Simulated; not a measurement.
Computed with an electronic-structure code, DFT PBE, scalar-relativistic, plane waves, PAW. All cells share a 420 eV cutoff and Γ-centred k meshes spaced about 0.3 Å⁻¹ or finer (0.25 for metals, 2π included). No spin polarisation.

This relaxed InGaSeS₄ cell comes from a structure search over trial cells.

```
In Ga Se S
1.0
     3.80662    0.00000    0.00000
    -1.90331    3.29663    0.00000
     0.00000    0.00000   15.90410
In Ga Se S
1 1 1 4
Direct
  0.66667 0.33333 0.10286
  0.00000 0.00000 0.34639
  0.66667 0.33333 0.41842
  0.00000 0.00000 0.66154
  0.00000 0.00000 0.78129
  0.00000 0.00000 0.20661
  0.33333 0.66667 0.02290
```

Wave vectors count in units of this cell's reciprocal vectors.

Question: Is this structure dynamically stable, and if not, what does it turn into?

Answer: No. The phonons on a 2×2×1 q mesh of the computed 7-atom cell go imaginary, to 142i cm⁻¹ at q = (0.00, -0.50, 0.00). (Phonon run: 12×12×2 k mesh, Gaussian smearing of 0.10 eV.) With atoms moved at random and symmetry off, it falls by 106 meV/atom into P1 (No. 1). Conventional cell: a = 3.886 Å, b = 6.710 Å, c = 15.544 Å, α = 88.6°, β = 88.0°, γ = 90.0°. Around In on its first site lie 3 S at 2.56 Å and 3 S at 2.77–2.78 Å; Ga on its first site has 1 S at 2.23 Å and 3 Se at 2.50 Å; Se on its first site is surrounded by 3 Ga at 2.50 Å; S on its first site is surrounded by 1 S at 1.90 Å; 10 more sites not described.

```cif
data_structure
_symmetry_space_group_name_H-M 'P 1'
_symmetry_Int_Tables_number 1
_cell_length_a 3.8861
_cell_length_b 6.7099
_cell_length_c 15.5444
_cell_angle_alpha 88.604
_cell_angle_beta 88.036
_cell_angle_gamma 89.990
_cell_volume 404.97
loop_
_atom_site_label
_atom_site_type_symbol
_atom_site_fract_x
_atom_site_fract_y
_atom_site_fract_z
_atom_site_occupancy
In1 In 0.48629 0.15784 0.90024 1
In2 In 0.98627 0.65723 0.89918 1
Ga1 Ga 0.01972 0.00286 0.65162 1
Ga2 Ga 0.51999 0.50197 0.65134 1
Se1 Se 0.52964 0.17285 0.57960 1
Se2 Se 0.02968 0.67317 0.58000 1
S1 S 0.98537 0.89564 0.34085 1
S2 S 0.48615 0.60420 0.33600 1
S3 S 0.00273 0.91057 0.21869 1
S4 S 0.50257 0.62567 0.21396 1
S5 S 0.00050 0.99655 0.79507 1
S6 S 0.50055 0.49609 0.79473 1
S7 S 0.97535 0.31984 0.97950 1
S8 S 0.47521 0.81885 0.97922 1
```

No dispersion correction is applied, so the spacing and binding between layers, chains or molecules are poorly described. Phonons of metals hang on the k mesh and the smearing.

Wall time of the runs, where recorded: PBE cell relaxation (2 runs, 7 to 14 atoms), 3.4 to 5 min each on 1 to 4 threads; PBE phonon run, 17 min on 3 threads. They ran on Arm Neoverse V1. Launch command of the longest: `dft run input.yaml --threads 3 --pin off --max-ram 7680MiB --backend cpu --events-out ev --progress --plain --runs-dir out`. This isn't a like-for-like benchmark. The hosts were shared, and the program was a development build.
